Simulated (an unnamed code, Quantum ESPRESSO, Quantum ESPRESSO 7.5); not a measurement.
# B chain with one atom pushed 1.0 Å aside at constant bond length: ballistic transmission

How well does the junction conduct in the ballistic limit? It is: B chain with one atom pushed 1.0 Å aside at constant bond length.

Main program and level: Quantum ESPRESSO 7.5; plane-wave DFT, PBE, GBRV ultrasoft pseudopotentials (cross-check by the unnamed code with PAW datasets).

### Step 1. Starting point

The cell holds 13 atoms: 13 B. Cell: a = 7.500 Å, b = 7.500 Å, c = 19.419 Å, α = 90.0°, β = 90.0°, γ = 90.0°. Regions: left lead, 6 atoms (6 B); channel, 1 atom (1 B); right lead, 6 atoms (6 B). Vacuum lies along a and b. The structure is stacked along c, and the current runs across the ab planes.

### Step 2. Ground state

One periodic cell holds a stretch of lead, the junction and more lead; the atoms stay as built.

File scf.in:

```
&control
  prefix = 'scf'
  outdir = './out'
  pseudo_dir = './pseudo'
  calculation = 'scf'
  tprnfor = .true.
/
&system
  ibrav = 0
  nat = 13
  ntyp = 1
  ecutwfc = 34
  ecutrho = 170
  occupations = 'smearing'
  smearing = 'mv'
  degauss = 0.01
/
&electrons
  conv_thr = 1e-07
  mixing_beta = 0.25
  electron_maxstep = 120
  mixing_mode = 'local-TF'
/
ATOMIC_SPECIES
  B   10.8100  b_pbe_v1.4.uspp.F.UPF
CELL_PARAMETERS angstrom
  7.50000000000000 0.00000000000000 0.00000000000000
  0.00000000000000 7.50000000000000 0.00000000000000
  0.00000000000000 0.00000000000000 19.41854385646540
ATOMIC_POSITIONS crystal
  B   0.500000000000 0.500000000000 0.000000000000
  B   0.500000000000 0.500000000000 0.079820609179
  B   0.500000000000 0.500000000000 0.159641218359
  B   0.500000000000 0.500000000000 0.239461827538
  B   0.500000000000 0.500000000000 0.319282436718
  B   0.500000000000 0.500000000000 0.399103045897
  B   0.633333333000 0.500000000000 0.460089695410
  B   0.500000000000 0.500000000000 0.521076344924
  B   0.500000000000 0.500000000000 0.600896954103
  B   0.500000000000 0.500000000000 0.680717563282
  B   0.500000000000 0.500000000000 0.760538172462
  B   0.500000000000 0.500000000000 0.840358781641
  B   0.500000000000 0.500000000000 0.920179390821
K_POINTS automatic
  1 1 3 0 0 0
```

The run is started by

```sh
OMP_NUM_THREADS=1 mpirun -n 2 pw.x -nk 1 -in scf.in > scf.out
```

The log of the run:

```text
Program PWSCF v.7.5 starts
[citation notice left out]

     Parallel version (MPI & OpenMP), running on       2 processor cores
     Number of MPI processes:                 2
     Threads/MPI process:                     1

     MPI processes distributed on     1 nodes
[...]
Current dimensions of program PWSCF are:
     Max number of different atomic species (ntypx) = 10
     Max number of k-points (npk) =  40000
     Max angular momentum in pseudopotentials (lmaxx) =  4
     Message from routine setup:
     using ibrav=0 with symmetry is DISCOURAGED, use correct ibrav instead

     R & G space division:  proc/nbgrp/npool/nimage =       2
     Subspace diagonalization in iterative solution of the eigenvalue problem:
     a serial algorithm will be used

     Parallelization info
     --------------------
     sticks:   dense  smooth     PW     G-vecs:    dense   smooth      PW
     Min        1354    1088    276               137972    98642   12724
     Max        1355    1089    277               137985    98647   12729
     Sum        2709    2177    553               275957   197289   25453

     Using Slab Decomposition

     bravais-lattice index     =            0
     lattice parameter (alat)  =      14.1729  a.u.
     unit-cell volume          =    7371.1592 (a.u.)^3
     number of atoms/cell      =           13
     number of atomic types    =            1
     number of electrons       =        39.00
     number of Kohn-Sham states=           24
     kinetic-energy cutoff     =      34.0000  Ry
     charge density cutoff     =     170.0000  Ry
     scf convergence threshold =      1.0E-07
     mixing beta               =       0.2500
     number of iterations used =            8  local-TF  mixing
     Exchange-correlation=  SLA  PW   PBX  PBC
                           (   1   4   3   4   0   0   0)

     celldm(1)=  14.172946  celldm(2)=   0.000000  celldm(3)=   0.000000
     celldm(4)=   0.000000  celldm(5)=   0.000000  celldm(6)=   0.000000

     crystal axes: (cart. coord. in units of alat)
               a(1) = (   1.000000   0.000000   0.000000 )
               a(2) = (   0.000000   1.000000   0.000000 )
               a(3) = (   0.000000   0.000000   2.589139 )

     reciprocal axes: (cart. coord. in units 2 pi/alat)
               b(1) = (  1.000000  0.000000  0.000000 )
               b(2) = (  0.000000  1.000000  0.000000 )
               b(3) = (  0.000000  0.000000  0.386229 )

     PseudoPot. # 1 for B  read from file:
     ./pseudo/b_pbe_v1.4.uspp.F.UPF
     Pseudo is Ultrasoft + core correction, Zval =  3.0
     Generated by new atomic code, or converted to UPF format
     Using radial grid of  781 points,  4 beta functions with:
                l(1) =   0
                l(2) =   0
                l(3) =   1
                l(4) =   1
     Q(r) pseudized with  8 coefficients,  rinner =    1.100   1.100   1.100

     atomic species   valence    mass     pseudopotential
     B                 3.00    10.81000     B ( 1.00)

      2 Sym. Ops. (no inversion) found

   Cartesian axes

     site n.     atom                  positions (alat units)
         1        B      tau(   1) = (   0.5000000   0.5000000   0.0000000  )
         2        B      tau(   2) = (   0.5000000   0.5000000   0.2066667  )
         3        B      tau(   3) = (   0.5000000   0.5000000   0.4133333  )
         4        B      tau(   4) = (   0.5000000   0.5000000   0.6200000  )
         5        B      tau(   5) = (   0.5000000   0.5000000   0.8266667  )
         6        B      tau(   6) = (   0.5000000   0.5000000   1.0333333  )
         7        B      tau(   7) = (   0.6333333   0.5000000   1.1912363  )
         8        B      tau(   8) = (   0.5000000   0.5000000   1.3491392  )
         9        B      tau(   9) = (   0.5000000   0.5000000   1.5558058  )
        10        B      tau(  10) = (   0.5000000   0.5000000   1.7624725  )
        11        B      tau(  11) = (   0.5000000   0.5000000   1.9691392  )
        12        B      tau(  12) = (   0.5000000   0.5000000   2.1758058  )
        13        B      tau(  13) = (   0.5000000   0.5000000   2.3824725  )

     number of k points=     2  Marzari-Vanderbilt smearing, width (Ry)=  0.0100
                       cart. coord. in units 2pi/alat
        k(    1) = (   0.0000000   0.0000000   0.0000000), wk =   0.6666667
        k(    2) = (   0.0000000   0.0000000   0.1287429), wk =   1.3333333

     Dense  grid:   275957 G-vectors     FFT dimensions: (  60,  60, 160)

     Smooth grid:   197289 G-vectors     FFT dimensions: (  54,  54, 144)

     Estimated max dynamical RAM per process >     279.77 MB

     Estimated total dynamical RAM >     559.53 MB

     Initial potential from superposition of free atoms

     starting charge      38.9963, renormalised to      39.0000

     negative rho (up, down):  2.706E-07 0.000E+00
     Starting wfcs are   52 randomized atomic wfcs

     total cpu time spent up to now is        1.1 secs

     per-process dynamical memory:   111.4 Mb

     Self-consistent Calculation

     iteration #  1     ecut=    34.00 Ry     beta= 0.25
     Davidson diagonalization with overlap
     ethr =  1.00E-02,  avg # of iterations =  2.0

     total cpu time spent up to now is        3.2 secs

     total energy              =     -81.90937574 Ry
     estimated scf accuracy    <       1.73086995 Ry

     iteration #  2     ecut=    34.00 Ry     beta= 0.25
[...]
total energy              =     -81.21355107 Ry
     estimated scf accuracy    <       1.27368846 Ry

     iteration #  3     ecut=    34.00 Ry     beta= 0.25
[...]
total energy              =     -81.42817619 Ry
     estimated scf accuracy    <       0.12334456 Ry

     iteration #  4     ecut=    34.00 Ry     beta= 0.25
[...]
total energy              =     -81.42266008 Ry
     estimated scf accuracy    <       0.09624526 Ry

     iteration #  5     ecut=    34.00 Ry     beta= 0.25
[...]
total energy              =     -81.41378440 Ry
     estimated scf accuracy    <       0.05405100 Ry

     iteration #  6     ecut=    34.00 Ry     beta= 0.25
[...]
total energy              =     -81.40564293 Ry
     estimated scf accuracy    <       0.03050836 Ry

     iteration #  7     ecut=    34.00 Ry     beta= 0.25
[...]
total energy              =     -81.40409677 Ry
     estimated scf accuracy    <       0.01220349 Ry

     iteration #  8     ecut=    34.00 Ry     beta= 0.25
[...]
negative rho (up, down):  2.594E-05 0.000E+00

[...]
total energy              =     -81.40521011 Ry
     estimated scf accuracy    <       0.00314530 Ry

     iteration #  9     ecut=    34.00 Ry     beta= 0.25
[...]
negative rho (up, down):  3.053E-04 0.000E+00

[...]
total energy              =     -81.40613934 Ry
     estimated scf accuracy    <       0.00146983 Ry

     iteration # 10     ecut=    34.00 Ry     beta= 0.25
[...]
negative rho (up, down):  4.810E-07 0.000E+00

[...]
total energy              =     -81.40642509 Ry
     estimated scf accuracy    <       0.00035131 Ry

     iteration # 11     ecut=    34.00 Ry     beta= 0.25
[...]
negative rho (up, down):  5.885E-06 0.000E+00

[...]
total energy              =     -81.40649865 Ry
     estimated scf accuracy    <       0.00016347 Ry

     iteration # 12     ecut=    34.00 Ry     beta= 0.25
[...]
negative rho (up, down):  3.584E-06 0.000E+00

[...]
total energy              =     -81.40653492 Ry
     estimated scf accuracy    <       0.00001057 Ry

     iteration # 13     ecut=    34.00 Ry     beta= 0.25
[...]
negative rho (up, down):  3.398E-05 0.000E+00

[...]
total energy              =     -81.40654235 Ry
     estimated scf accuracy    <       0.00000518 Ry

     iteration # 14     ecut=    34.00 Ry     beta= 0.25
[...]
negative rho (up, down):  8.585E-07 0.000E+00

[...]
total energy              =     -81.40654334 Ry
     estimated scf accuracy    <       0.00000455 Ry

     iteration # 15     ecut=    34.00 Ry     beta= 0.25
[...]
negative rho (up, down):  1.912E-05 0.000E+00

[...]
total energy              =     -81.40654333 Ry
     estimated scf accuracy    <       0.00000162 Ry

     iteration # 16     ecut=    34.00 Ry     beta= 0.25
[...]
negative rho (up, down):  2.764E-05 0.000E+00

[...]
total energy              =     -81.40654356 Ry
     estimated scf accuracy    <       0.00000011 Ry

     iteration # 17     ecut=    34.00 Ry     beta= 0.25
[...]
negative rho (up, down):  9.172E-06 0.000E+00

[...]
total energy              =     -81.40654376 Ry
     estimated scf accuracy    <       0.00000011 Ry

     iteration # 18     ecut=    34.00 Ry     beta= 0.25
[...]
negative rho (up, down):  1.899E-06 0.000E+00

[...]
End of self-consistent calculation

          k = 0.0000 0.0000 0.0000 ( 24629 PWs)   bands (ev):

   -13.0883 -12.4651 -12.4003 -11.8675 -11.6844 -10.7289 -10.5757  -9.3388
    -9.2230  -8.0955  -7.7449  -7.1462  -5.9492  -5.7684  -5.5198  -5.2107
    -5.1151  -5.0492  -4.8450  -4.2233  -4.0149  -3.9259  -3.6002  -2.5880

          k = 0.0000 0.0000 0.1287 ( 24732 PWs)   bands (ev):

   -13.0879 -12.5201 -12.2744 -12.0607 -11.4535 -11.0478 -10.2172  -9.7475
    -8.8221  -8.3555  -7.5787  -7.1943  -5.9498  -5.7638  -5.4984  -5.2670
    -5.2329  -4.7953  -4.7895  -4.4258  -4.3106  -3.4882  -3.4378  -2.8136

     the Fermi energy is    -4.3852 ev

!    total energy              =     -81.40654385 Ry
     estimated scf accuracy    <       0.00000006 Ry
     smearing contrib. (-TS)   =      -0.00322144 Ry
     internal energy E=F+TS    =     -81.40332241 Ry

     The total energy is F=E-TS. E is the sum of the following terms:
     one-electron contribution =    -126.30033531 Ry
     hartree contribution      =      68.33636391 Ry
     xc contribution           =     -36.21958915 Ry
     ewald contribution        =      12.78023814 Ry

     convergence has been achieved in  18 iterations

     negative rho (up, down):  1.899E-06 0.000E+00

     Forces acting on atoms (cartesian axes, Ry/au):

     atom    1 type  1   force =     0.00016536    0.00000000    0.00316899
     atom    2 type  1   force =    -0.00030048    0.00000000    0.00706340
     atom    3 type  1   force =    -0.00099823    0.00000000    0.00080734
     atom    4 type  1   force =     0.00874844    0.00000000   -0.02265231
     atom    5 type  1   force =    -0.03342061    0.00000000    0.00913631
     atom    6 type  1   force =     0.04671362    0.00000000    0.02136525
     atom    7 type  1   force =    -0.04182796    0.00000000   -0.00009998
     atom    8 type  1   force =     0.04672700    0.00000000   -0.02120349
     atom    9 type  1   force =    -0.03342282    0.00000000   -0.00888337
     atom   10 type  1   force =     0.00874822    0.00000000    0.02270108
     atom   11 type  1   force =    -0.00099772    0.00000000   -0.00113366
     atom   12 type  1   force =    -0.00030011    0.00000000   -0.00728010
     atom   13 type  1   force =     0.00016528    0.00000000   -0.00298946

     Total force =     0.103563     Total SCF correction =     0.000195

[...]
=------------------------------------------------------------------------------=
   JOB DONE.
=------------------------------------------------------------------------------=
```

Wall time 32 s (2 MPI ranks of Arm Neoverse V2, shared host); peak memory 0.54 GiB.

Numbers from this step:

| Property | Result |
| --- | --- |
| free energy | -1107.5925 eV |
| Fermi energy | -4.385 eV |

The program's own clock; routines nest. Time by routine:

```
  routine  wall time (s)  calls
    PWSCF           31.2      1
electrons          29.53      1
  c_bands          14.18     18
  cegterg          13.78     36
    h_psi          11.68    122
     fftw          10.87   5146
 vloc_psi            9.7    122
  mix_rho           7.84     18
     ffts           4.84   1628
 sum_band           4.27     18
     newd           1.72     19
 v_of_rho           1.56     19
   calbec           1.43    166
 init_run           1.07      1
```

The run needed 18 iterations to bring the estimated error under 1e-07 Ry; the largest force on any atom, held or free, is 1.32 eV/Å.

(Continued in part 2 of 4.)

[Logs are printed without paths, hosts, clocks, repeated set-up lines and the standing remarks that a program may print on its own settings, such as how far it seeks lower states.]

[Hosts, paths, dates, database ids (printed as entryN), source tags and the programs' standing remarks are cut or masked in the printed files.]

[Maps of the electrostatic potential energy from the unnamed code leave out the sawtooth potential of an applied field or a dipole correction, so their vacuum need not be flat; planar profiles and work functions include it.]
